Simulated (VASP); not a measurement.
A run of VASP 6.6.1:

File INCAR:

```
SYSTEM = HRu20N
ALGO = Normal
DIPOL = 0.5 0.5 0.524
EDIFF = 1E-6
EDIFFG = -0.01
ENCUT = 520
IBRION = 2
IDIPOL = 3
ISIF = 2
ISMEAR = 1
LASPH = .TRUE.
LCHARG = .FALSE.
LDIPOL = .TRUE.
LREAL = .FALSE.
LWAVE = .FALSE.
NELM = 60
NSW = 60
PREC = Accurate
SIGMA = 0.15
```

Contents of KPOINTS:

```
k-points
0
G
  6 6 1
  0 0 0
```

Contents of POSCAR:

```
HRu20N
1.0
    5.4120000000      0.0000000000      0.0000000000
    2.7060000000      4.6869294900      0.0000000000
    0.0000000000      0.0000000000     22.5640000000
Ru N H
20 1 1
Direct
    0.0000000000      0.0000000000      0.3102286800
    0.5000000000      0.0000000000      0.3102286800
    0.0000000000      0.5000000000      0.3102286800
    0.5000000000      0.5000000000      0.3102286800
    0.8333333300      0.3333333300      0.4051143400
    0.3333333300      0.3333333300      0.4051143400
    0.8333333300      0.8333333300      0.4051143400
    0.3333333300      0.8333333300      0.4051143400
    0.0000000000      0.0000000000      0.5000000000
    0.5000000000      0.0000000000      0.5000000000
    0.0000000000      0.5000000000      0.5000000000
    0.5000000000      0.5000000000      0.5000000000
    0.8333333300      0.3333333300      0.5948856600
    0.3333333300      0.3333333300      0.5948856600
    0.8333333300      0.8333333300      0.5948856600
    0.3333333300      0.8333333300      0.5948856600
    0.0000000000      0.0000000000      0.6897713200
    0.5000000000      0.0000000000      0.6897713200
    0.0000000000      0.5000000000      0.6897713200
    0.5000000000      0.5000000000      0.6897713200
    0.8333333300      0.3333333300      0.7385215400
    0.8333333300      0.3333333300      0.7841694700
```

Potentials or basis: VASP PAW LDA potentials, release 64 (Ru_pv, N, H).

The run is started by

```console
$ cat potpaw_LDA.64/Ru_pv/POTCAR potpaw_LDA.64/N/POTCAR potpaw_LDA.64/H/POTCAR > POTCAR
$ mpirun -np 8 vasp_std > vasp.out
```

Hardware: 8 MPI ranks on Intel(R) Xeon(R) 6975P-C (Granite Rapids), on a shared host.

How long does it take, and how much memory?

Wall time 47 min on 8 MPI ranks on Intel(R) Xeon(R) 6975P-C (Granite Rapids), on a shared host, peak memory 0.26 GiB a rank. Counts: scf iterations 310, k points 7, ion steps 23.
